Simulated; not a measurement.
# Te2W: the cost of one run

Method: DFT PBEsol, scalar-relativistic, plane waves, PAW.

**1. Starting point**

The structure is orthorhombic, space group Pmn2_1 (No. 31). The conventional cell has a = 3.496 Å, b = 6.282 Å, c = 14.070 Å, α = 90.00°, β = 90.00°, γ = 90.00°. Around Te (site symmetry m) lie 3 W at 2.82 Å. Te (site symmetry m) has 3 W at 2.71 Å as nearest neighbours. Around Te (site symmetry m) lie 3 W at 2.81 Å. Te (site symmetry m) is surrounded by 3 W at 2.71 to 2.72 Å. Around W (site symmetry m) lie 6 Te at 2.71 to 2.82 Å and 2 W at 2.86 Å.

Coordinates:

```xyz
12
Lattice="3.4960 0.0000 0.0000 0.0000 6.2820 0.0000 0.0000 0.0000 14.0700" Properties=species:S:1:pos:R:3 pbc="T T T"
Te    1.7480    4.4345   12.7122
Te    0.0000    1.8475    5.6772
Te    0.0000    4.0462    9.2173
Te    1.7480    2.2358    2.1823
Te    1.7480    0.9316    8.5925
Te    0.0000    5.3504    1.5575
Te    0.0000    1.2551   12.1002
Te    1.7480    5.0269    5.0652
W     0.0000    2.8809    0.2096
W     1.7480    3.4011    7.2446
W     1.7480    0.6251    0.0000
W     0.0000    5.6569    7.0350
```

The structure comes from the Crystallography Open Database.

(A quick probe on a coarse mesh, which set the mesh and smearing, is not shown.)

**3. Full relaxation**

The input, input.yaml:

```yaml
crystal:
  lattice:
    - [3.496, 0.0, 0.0]
    - [0.0, 6.282, 0.0]
    - [0.0, 0.0, 14.07]
  atoms:
    - { symbol: Te, position: [0.5, 0.7059, 0.9035] }
    - { symbol: Te, position: [0.0, 0.2941, 0.4035] }
    - { symbol: Te, position: [0.0, 0.6441, 0.6551] }
    - { symbol: Te, position: [0.5, 0.3559, 0.1551] }
    - { symbol: Te, position: [0.5, 0.1483, 0.6107] }
    - { symbol: Te, position: [0.0, 0.8517, 0.1107] }
    - { symbol: Te, position: [0.0, 0.1998, 0.86] }
    - { symbol: Te, position: [0.5, 0.8002, 0.36] }
    - { symbol: W, position: [0.0, 0.4586, 0.0149] }
    - { symbol: W, position: [0.5, 0.5414, 0.5149] }
    - { symbol: W, position: [0.5, 0.0995, 0.0] }
    - { symbol: W, position: [0.0, 0.9005, 0.5] }
basis:
  ecutwfc: 420
kpoints:
  mp_grid: { grid: [10, 6, 4] }
hamiltonian:
  xc: pbesol
scf:
  occupations: { method: gaussian, width: 0.1 }
output:
  forces: true
  stress: true
  eigenvalues: true
  write_density: true
  write_potential: true
  elf: true
  volumetric_format: npy
relax:
  adjacent_minimum: "off"
  f_tol: 0.005
  max_steps: 80
  cell: { stress_tol: 0.05 }
```

Run with:

```bash
> dft run input.yaml --threads 4 --pin off --max-ram 12288MiB --backend cpu --events-out ev --progress --plain --runs-dir out
```

**Question.** How long does this run take on 4 threads of Intel Xeon 6975P-C (Granite Rapids), shared host, and how much memory does it need?

About 6.2 min, with a peak of 2.1 GiB.
